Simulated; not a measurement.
All numbers below come from DFT PBE, scalar-relativistic, plane waves, PAW. Settings: cutoff 420 eV, Γ-centred meshes spaced at most about 0.3 Å⁻¹, and about 0.25 Å⁻¹ or finer for metals (2π included), Gaussian smearing. No spin polarisation.

All energies are static (0 K, no zero-point motion).

Two relaxed structures of BiSb₃O₂:

A. Space group P-3m1 (No. 164), trigonal, a = 6.480 Å, c = 3.604 Å. Sb is surrounded by 2 O at 2.32 Å, 2 O at 2.92 Å, 4 Sb at 3.24 Å, 2 Sb at 3.60 Å and 4 Bi at 3.71 Å; around Bi lie 2 Bi at 3.60 Å, 12 Sb at 3.71 Å and 6 O at 3.77 Å; around O lie 3 Sb at 2.32 Å, 3 Sb at 2.92 Å, 2 O at 3.60 Å and 3 Bi at 3.77 Å.

B. Space group P6/mmm (No. 191), hexagonal, a = 7.400 Å, c = 3.162 Å. Around Sb lie 2 O at 2.14 Å; around Bi lie 2 Bi at 3.16 Å; around O lie 3 Sb at 2.14 Å.

**Question.** Which would you expect to be lower, and how large is the difference?

**Answer.** B is lower, by 281 meV/atom. A has space group P-3m1 (No. 164), 21.8 Å³/atom and no gap on its mesh; B has space group P6/mmm (No. 191), 25.0 Å³/atom and no gap. The shortest distance is 2.32 Å (Sb–O) in A and 2.14 Å (Sb–O) in B. The lower one is the more open, so pressure narrows the difference. Both come from invented guesses.

Spin–orbit coupling, which can matter for Bi and Sb, is left out. Cells relaxed within their symmetry can be saddle points.
